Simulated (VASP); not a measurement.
# SnTe, band structure: which settings are enough?

SnTe, F-43m (no. 216), 2 atoms in the cell. PBEsol; PAW potentials Te, Sn_d (PBE set). VASP 6.6.1.

Wanted: band energies at the path's corners within 0.02 eV; smallest gap over path and mesh within 0.01 eV.

What the run is for: bands; Route: KPOINTS_OPT.

Caution: the series after EDIFF ran at its loose choice, so their scatter is partly unfinished convergence.

Band energies at the path's corners: the two highest filled and two next bands alone, counted from the valence top.

POSCAR:
```
SnTe
1.0
    0.0000000000      3.6111460000      3.6111460000
    3.6111460000      0.0000000000      3.6111460000
    3.6111460000      3.6111460000      0.0000000000
Te Sn
1 1
Direct
    0.2500000000      0.2500000000      0.2500000000
    0.0000000000      0.0000000000      0.0000000000
```

The series start from Plane-wave cutoff (eV): 280; k-point mesh: 4 × 4 × 4; Electronic threshold (eV): 1e-6; Precision mode (PREC): Accurate; Bands in all (NBANDS): 22; Aspherical gradient terms in the spheres (LASPH): yes. Each series keeps the choices made before it, and each single choice may use up half of a tolerance.

## Plane-wave cutoff (eV)

| Plane-wave cutoff (eV) | Band energies at the path's corners, largest deviation (eV) | Smallest gap over path and mesh (eV) | Time (s) |
|---|---|---|---|
| 190 | 0.007 | 0.044 | 23 |
| 240 | 0.001 | 0.039 | 49 |
| 280 | 0.001 | 0.040 | 54 |
| 310 | 0.001 | 0.040 | 64 |
| 380 | 0.000 | 0.040 | 63 |
| 480 (reference) | 0.000 | 0.040 | 100 |

Chosen: 190, the loosest value from which every tighter one stays within half of the tolerance.

## k-point mesh

| k-point mesh | Band energies at the path's corners, largest deviation (eV) | Smallest gap over path and mesh (eV) | Time (s) |
|---|---|---|---|
| 2 × 2 × 2 | 0.018 | 0.044 | 22 |
| 3 × 3 × 3 | 0.031 | 0.067 | 21 |
| 6 × 6 × 6 | 0.000 | 0.037 | 28 |
| 7 × 7 × 7 (reference) | 0.000 | 0.038 | 28 |

Chosen: 6 × 6 × 6.

## Electronic threshold (eV)

| Electronic threshold (eV) | Band energies at the path's corners, largest deviation (eV) | Smallest gap over path and mesh (eV) | Time (s) |
|---|---|---|---|
| 0.001 | 0.016 | 0.011 | 9.5 |
| 0.0001 | 0.000 | 0.037 | 12 |
| 1e-5 | 0.000 | 0.037 | 13 |
| 1e-6 | 0.000 | 0.037 | 16 |
| 1e-7 (reference) | 0.000 | 0.038 | 17 |

Chosen: 0.0001.

## Precision mode (PREC)

| Precision mode (PREC) | Band energies at the path's corners, largest deviation (eV) | Smallest gap over path and mesh (eV) | Time (s) |
|---|---|---|---|
| SingleN | 0.009 | 0.044 | 9.9 |
| Normal | 0.001 | 0.038 | 10 |
| Accurate (reference) | 0.000 | 0.037 | 12 |

Chosen: Normal.

## Bands in all (NBANDS)

| Bands in all (NBANDS) | Band energies at the path's corners, largest deviation (eV) | Smallest gap over path and mesh (eV) | Time (s) |
|---|---|---|---|
| 12 | 0.003 | 0.037 | 6.2 |
| 13 | 0.000 | 0.038 | 6.6 |
| 14 | 0.000 | 0.038 | 7.3 |
| 16 | 0.000 | 0.038 | 8.4 |
| 22 | 0.000 | 0.038 | 10 |
| 32 (reference) | 0.000 | 0.038 | 16 |

Chosen: 12.

## Aspherical gradient terms in the spheres (LASPH)

| Aspherical gradient terms in the spheres (LASPH) | Band energies at the path's corners, largest deviation (eV) | Smallest gap over path and mesh (eV) | Time (s) |
|---|---|---|---|
| yes | 0.000 | 0.037 | 6.2 |
| no | 0.000 | 0.037 | 5.9 |

Chosen: yes; no other choice that stays within half of the tolerance saves 30 % of the time.

## All choices together

| Input | Band energies at the path's corners, largest deviation (eV) | Smallest gap over path and mesh (eV) | Time (s) |
|---|---|---|---|
| the program's defaults (naive) | 0.062 | 0.046 | 17 |
| chosen settings | 0.009 | 0.037 | 6.2 |
| reference settings throughout | 0.000 | 0.032 | 384 |

The tolerance is met.

## The input

INCAR:
```
ALGO     = Normal         # electronic algorithm
EDIFF    = 1E-4           # SCF threshold, eV
EFERMI   = MIDGAP       
ENCUT    = 190            # plane-wave cutoff, eV
GGA      = PS             # functional
GGA_COMPAT= False        
ISMEAR   = 0              # smearing method
LASPH    = True           # aspherical terms in the spheres
LCHARG   = False          # write CHGCAR
LREAL    = False          # projectors in reciprocal space
LWAVE    = False          # write WAVECAR
NBANDS   = 12             # bands
NELM     = 120            # most SCF steps
PREC     = Normal         # precision mode
SIGMA    = 0.03           # smearing width, eV
```

KPOINTS:
```
Automatic mesh
0
Gamma
  6 6 6
  0 0 0
```

KPOINTS_OPT:
```
path GXWKGLUWLK,UX
5
line-mode
reciprocal
 0.0000000000  0.0000000000  0.0000000000  G
 0.5000000000  0.0000000000  0.5000000000  X

 0.5000000000  0.0000000000  0.5000000000  X
 0.5000000000  0.2500000000  0.7500000000  W

 0.5000000000  0.2500000000  0.7500000000  W
 0.3750000000  0.3750000000  0.7500000000  K

 0.3750000000  0.3750000000  0.7500000000  K
 0.0000000000  0.0000000000  0.0000000000  G

 0.0000000000  0.0000000000  0.0000000000  G
 0.5000000000  0.5000000000  0.5000000000  L

 0.5000000000  0.5000000000  0.5000000000  L
 0.6250000000  0.2500000000  0.6250000000  U

 0.6250000000  0.2500000000  0.6250000000  U
 0.5000000000  0.2500000000  0.7500000000  W

 0.5000000000  0.2500000000  0.7500000000  W
 0.5000000000  0.5000000000  0.5000000000  L

 0.5000000000  0.5000000000  0.5000000000  L
 0.3750000000  0.3750000000  0.7500000000  K

 0.6250000000  0.2500000000  0.6250000000  U
 0.5000000000  0.0000000000  0.5000000000  X
```

Commands:
```
cat potpaw_PBE.64/Te/POTCAR potpaw_PBE.64/Sn_d/POTCAR > POTCAR
mpirun -np 1 vasp_std > vasp.out
```

Limits: PBEsol gaps are mostly well below measured ones; spin-orbit coupling is off, though it shifts bands of the heavy elements by a tenth of an eV or more; 5 points a segment give these numbers, but are too few to draw the bands.

The chosen input took VASP 6.6.1 6.2 s on 1 core (Intel Xeon Platinum 8124M @ 3.00GHz (Skylake/Cascade Lake)), a shared host.

## An input that fails: damping step far too long

It ends without the result that was asked for.

Changes against the starting input:
```
- ALGO = Normal
- NELM = 120
+ ALGO = Damped
+ NELM = 75
+ TIME = 4.0
```
